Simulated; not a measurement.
BeH2 (Cc) at 2 levels of theory

One geometry, relaxed with PBE; plane waves with PAW potentials, scalar-relativistic. No spin polarisation. Gaps are the least over mesh and band path; pressure is positive in compression.

```cif
data_structure
_symmetry_space_group_name_H-M 'Cc'
_symmetry_Int_Tables_number 9
_cell_length_a 6.7806
_cell_length_b 6.6222
_cell_length_c 8.5190
_cell_angle_alpha 90.000
_cell_angle_beta 90.685
_cell_angle_gamma 90.000
_cell_volume 382.49
loop_
_atom_site_label
_atom_site_type_symbol
_atom_site_symmetry_multiplicity
_atom_site_Wyckoff_symbol
_atom_site_fract_x
_atom_site_fract_y
_atom_site_fract_z
_atom_site_occupancy
Be1 Be 4 a 0.17052 0.08325 0.84070 1
Be2 Be 4 a 0.70315 0.86456 0.15601 1
Be3 Be 4 a 0.79710 0.03112 0.40476 1
Be4 Be 4 a 0.33670 0.00412 0.59468 1
H1 H 4 a 0.17211 0.08983 0.67216 1
H2 H 4 a 0.66982 0.79495 0.87867 1
H3 H 4 a 0.50136 0.45602 0.87160 1
H4 H 4 a 0.32260 0.97594 0.92497 1
H5 H 4 a 0.70005 0.87553 0.32340 1
H6 H 4 a 0.78157 0.03049 0.06783 1
H7 H 4 a 0.49304 0.85008 0.12790 1
H8 H 4 a 0.35292 0.20435 0.13749 1
```

```csv
level,cutoff (eV),k mesh,gap (eV),pressure (GPa)
PBE,420,6×6×4,4.43,0.0
```

Q: What comes out on the same cell with PBEsol?

A:
| level | cutoff (eV) | k mesh | gap (eV) | pressure (GPa) |
| --- | --- | --- | --- | --- |
| PBEsol | 420 | 6×6×4 | 4.20 | -0.7 |

Another cell of BeH2 relaxed alike, in I-43m, lies 41 meV/atom lower, so this cell isn't the stable form at this level.

The structure comes from a generated guess; another structure or a mixture of phases may lie lower.

Wall times, where recorded: PBE cell relaxation (2 runs, 18 to 24 atoms), 17 s to 2.2 min each; PBEsol single point (24 atoms), 6.8 min; PBE single point (24 atoms), 6.9 min. They ran on one thread of Arm Neoverse V1. Launch command: `dft run input.yaml --threads 1 --pin off --max-ram 2560MiB --backend cpu --events-out ev --progress --plain --runs-dir out`. Each time covers all that its run computed. The hosts were shared with other jobs. The program was a development build.
